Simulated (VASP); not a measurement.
Write the native input for VASP 6.6.1 that does the following.

```
Task                   : single point
Functional             : PBEsol
Potentials or basis    : VASP PAW PBE potentials, release 64 (Nb_sv, Te)
Cutoff                 : 520 eV
k mesh                 : 5 × 5 × 3
Occupations            : gaussian, width 0.05 eV
Spin                   : collinear spin, ferromagnetic start
Starting moments       : [0.5, 0.0, 0.0] μB
Fixed moment           : 2 μB
Further INCAR settings : ALGO = Normal; EDIFF = 1e-06
```

The structure of NbTe2 lies in POSCAR:

```
NbTe2
1.0
    4.0628993100      0.0000000000      0.0000000000
   -2.0314496500      3.5185740100      0.0000000000
    0.0000000000      0.0000000000      6.5542998300
Nb Te
1 2
Direct
    0.0000000000      0.0000000000      0.0000000000
    0.3333333333      0.6666666667      0.2520000000
    0.6666666667      0.3333333333      0.7480000000
```

Measurements of this composition are mostly on another form, of space group No. 12.

The input as run:

INCAR

```
  PREC = Accurate
  ENCUT = 520
  EDIFF = 1E-6
  ISMEAR = 0
  SIGMA = 0.05
  LREAL = False
  LASPH = True
  NELM = 100
  ALGO = Normal
  ISIF = 2
  LWAVE = False
  LCHARG = False
  ISPIN = 2
  MAGMOM = 0.5 0 0
  LORBIT = 11
  NUPDOWN = 2
  LMAXMIX = 4
  GGA = PS
```

KPOINTS

```
Automatic mesh
0
Gamma
  5 5 3
```

Potentials or basis: VASP PAW PBE potentials, release 64 (Nb_sv, Te).

Launch:

```sh
$ cat potpaw_PBE.64/Nb_sv/POTCAR potpaw_PBE.64/Te/POTCAR > POTCAR
$ mpirun -np 1 vasp_std > vasp.out
```

It gave:

- Pressure: -4.8 GPa
- Largest force: 0.102 eV/Å
- Net moment: 2.00 μB per cell
- Site moments: Nb +1.16; Te +0.10 μB
- Valence electrons inside the program's atomic spheres: Nb 10.53; Te 3.37

Caveat: the moment is held away from its start; the PAW data sets were made with another functional, which shifts forces and pressure a little; this functional lacks dispersion, which binds the layers, so the pressure and a relaxed spacing across them are unreliable; the total moment is fixed, so each spin has its own Fermi level.

It took 43 s on 1 thread of Intel(R) Xeon(R) Platinum 8259CL CPU @ 2.50GHz (Skylake/Cascade Lake) (shared host), peak memory 0.24 GiB.
